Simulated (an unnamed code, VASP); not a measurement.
Two plane-wave programs on InP2

```
In P
1.0
     1.87219    1.08091    4.80136
    -1.87219    1.08091    4.80136
     0.00000   -2.16182    4.80136
In P
1 2
Direct
  0.00000 0.00000 0.00000
  0.41606 0.41606 0.41606
  0.58394 0.58394 0.58394
```

Alike in both runs: task relaxation of cell and atoms; functional PBE; k mesh 6 × 6 × 6; occupations gaussian, width 0.1 eV; no spin polarisation.

|  | VASP | unnamed code |
| --- | --- | --- |
| version | VASP 6.6.1 | unnamed code |
| potentials or method | VASP PAW PBE potentials, release 64 (In_d, P) | scalar-relativistic, plane waves, PAW |
| plane-wave cutoff (eV) | 600 | 420 |
| valence electrons in the cell | 23 | 23 |

|  | VASP | unnamed code | unnamed code less VASP |
| --- | --- | --- | --- |
| gap on the k mesh at the Fermi level, each at its own relaxed structure (eV) | none | none | - |
| relaxed volume (Å³/atom) | 23.46 | 23.36 | -0.105 |
| relaxed cell length with the largest relative difference (Å) | 5.352 | 5.359 | +0.0067 |
| energy change over the relaxation (meV/atom) | -543 | -541 | +2.3 |

A gap of «none» marks a metal or a gap that the smearing closes.

Caveats: the volume moved by over 15 % (VASP).

Time and hardware:

- unnamed code: 53 s of wall time on 1 thread of an Intel Xeon at 2.5 GHz (Skylake/Cascade Lake), started by `dft run input.yaml --threads 1 --pin off --max-ram 2560MiB --backend cpu --events-out ev --progress --plain --runs-dir out`.

Each time is that of a single run on a shared host, so it is rough. The unnamed code's time covers its whole relaxation, of 8 steps. The unnamed code was a development build.
